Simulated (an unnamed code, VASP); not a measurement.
# One calculation of Cr, two programs

The input INCAR:

```
SYSTEM = Cr
PREC = Accurate ; ENCUT = 520
EDIFF = 1E-7 ; ISMEAR = -1
SIGMA = 0.1 ; LREAL = .FALSE.
LASPH = .TRUE. ; NELM = 100
ALGO = Normal ; ISIF = 2
LWAVE = .FALSE. ; LCHARG = .FALSE.
GGA = RP ; NBANDS = 12
```

Contents of KPOINTS:

```
Automatic mesh
0
G
  15 15 15
  0 0 0
```

File POSCAR:

```
Cr
1.0
    2.4483481343      0.0000000000      0.0000000000
    0.0000000000      2.4483481343      0.0000000000
    0.0000000000      0.0000000000      2.4483481343
Cr
1
Direct
    0.0000000000      0.0000000000      0.0000000000
```

Input for the unnamed code:

```yaml
crystal:
  lattice:
    - [2.4483481343, 0.0, 0.0]
    - [0.0, 2.4483481343, 0.0]
    - [0.0, 0.0, 2.4483481343]
  atoms:
    - { symbol: Cr, position: [0.0, 0.0, 0.0] }
hamiltonian:
  xc: rpbe
  pseudopotentials:
    kind: paw
    paw:
      Cr: "pseudopotentials/Cr.paw"
basis:
  ecutwfc: 420
  fft_grid_basis: typed
kpoints:
  mp_grid: { grid: [15, 15, 15], shift: [0, 0, 0] }
magnetization:
  spin_polarized: false
scf:
  occupations: { method: fermi_dirac, width: 0.1 }
  lower_state_search: "off"
output:
  stress: true
```

Alike in both runs: task single point; functional RPBE; k mesh 15 × 15 × 15; occupations fermi-dirac, width 0.1 eV; no spin polarisation.

|  | VASP | unnamed code |
| --- | --- | --- |
| version | VASP 6.6.1 | unnamed code |
| potentials or method | VASP PAW PBE potentials, release 64 (Cr_pv) | plane waves (420 eV) with PAW, scalar-relativistic |
| plane-wave cutoff (eV) | 520 | 420 |
| valence electrons in the cell | 12 | 14 |

VASP gave:

- pressure (GPa): -15.4

Which values does the unnamed code return?

Pressure (GPa): -15.2.

With one functional, cell and mesh, what is left measures potentials, basis and numerics. The two sets of potentials don't hold the same shells in valence.

Caveats: so large a pressure means that the cell lies far from this level's equilibrium, or that cutoff or potentials fall short (VASP); the potentials were made for another functional, which shifts forces and pressure (VASP); the run has no spin polarisation. Spin polarisation is off, so any magnetic state and its effect on volume and gap are missing.
